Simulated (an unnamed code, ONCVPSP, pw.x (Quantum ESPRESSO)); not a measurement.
# pw.x on fcc Ta: one setting changed

Potential: optimised norm-conserving Vanderbilt (ONCV), ONCVPSP 4.0.1.1 (patched build), PBEsol; core [Kr] 4d10 4f14, reference 5s2 5p6 5d3 6s1; waves: 5s+6s: rc 2.05 bohr, ncon 3, nbas 6, qcut 7 1/bohr, 2 projectors; 5p: rc 1.45 bohr, ncon 4, nbas 7, qcut 6.7 1/bohr, 2 projectors, debl 3.9 Ha; 5d: rc 2.00 bohr, ncon 4, nbas 8, qcut 4.2 1/bohr, 2 projectors, debl 2 Ha; local part: polynomial inside 1.35 bohr (lpopt 1, dvloc0 4 Ha); core correction: Teter function, fcfact 3.75, rcfact 1.45.

The reference run (k-mesh 14³, cutoffs 150/600 Ry, Fermi–Dirac 0.01 Ry, mixing_beta 0.4, conv_thr 1e-9, no spin) gives -3.04 GPa at 18.281 Å³/atom, where all-electron LAPW gives -0.64 GPa. This run, with its own iteration cap, changes tot_charge to 3, a wrong or extreme entry chosen on purpose.

```
&control
  calculation='scf', prefix='x', pseudo_dir='./', outdir='./tmp', tstress=.true., disk_io='none'
/
&system
  ibrav=0, nat=1, ntyp=1, ecutwfc=150, ecutrho=600, nbnd=14,
  occupations='smearing', smearing='fd', degauss=0.01, tot_charge=3
/
&electrons
  conv_thr=1e-09, mixing_beta=0.4, electron_maxstep=70
/
ATOMIC_SPECIES
Ta 1.0 Ta.UPF
CELL_PARAMETERS angstrom
  0.00000000 2.09085212 2.09085212
  2.09085212 0.00000000 2.09085212
  2.09085212 2.09085212 0.00000000
ATOMIC_POSITIONS crystal
Ta 0.0000 0.0000 0.0000
K_POINTS automatic
14 14 14 0 0 0
```

```bash
pw.x < Ta.scf.in > Ta.scf.out
```

Question: How does the run end?

Answer: It converges in 7 iterations; the free energy moves by -53.30 eV/atom and the pressure by -519.77 GPa. The cell is charged against a uniform background, so energy and pressure depend on the zero of the potential and are not those of the crystal.

```
Message from routine setup:
     using ibrav=0 with symmetry is DISCOURAGED, use correct ibrav instead
     lattice parameter (alat)  =       5.5878  a.u.
     unit-cell volume          =     123.3663 (a.u.)^3
     number of electrons       =        10.00
     number of Kohn-Sham states=           14
     kinetic-energy cutoff     =     150.0000  Ry
     charge density cutoff     =     600.0000  Ry
     scf convergence threshold =      1.0E-09
     Exchange-correlation= PBESOL
     number of k points=   104  Fermi-Dirac smearing, width (Ry)=  0.0100
     iteration #  1     ecut=   150.00 Ry     beta= 0.40
     total energy              =    -132.08066580 Ry
     estimated scf accuracy    <       0.39233209 Ry
     iteration #  2     ecut=   150.00 Ry     beta= 0.40
     total energy              =    -132.05293615 Ry
     estimated scf accuracy    <       0.06952315 Ry
     iteration #  3     ecut=   150.00 Ry     beta= 0.40
     total energy              =    -132.06611752 Ry
     estimated scf accuracy    <       0.00015162 Ry
     iteration #  4     ecut=   150.00 Ry     beta= 0.40
     total energy              =    -132.06616041 Ry
     estimated scf accuracy    <       0.00001332 Ry
     iteration #  5     ecut=   150.00 Ry     beta= 0.40
     total energy              =    -132.06616135 Ry
     estimated scf accuracy    <       0.00000009 Ry
     iteration #  6     ecut=   150.00 Ry     beta= 0.40
     total energy              =    -132.06616136 Ry
     estimated scf accuracy    <       0.00000002 Ry
     iteration #  7     ecut=   150.00 Ry     beta= 0.40
     the Fermi energy is    17.1464 ev
!    total energy              =    -132.06616136 Ry
     estimated scf accuracy    <          2.2E-11 Ry
     smearing contrib. (-TS)   =      -0.00476304 Ry
     The total energy is F=E-TS. E is the sum of the following terms:
     one-electron contribution =     -23.60148212 Ry
     hartree contribution      =      14.03751521 Ry
     xc contribution           =     -24.44445082 Ry
     ewald contribution        =     -98.05298059 Ry
     convergence has been achieved in   7 iterations
          total   stress  (Ry/bohr**3)                   (kbar)     P=    -5228.09
     Message from routine punch:
     Nothing written, as per user request (disk_io='none')
```

The run took about 35 s on one core of a shared host (Intel(R) Xeon(R) 6975P-C, 192 threads, 756 GiB, load 50).

The version of Quantum ESPRESSO was 7.5.
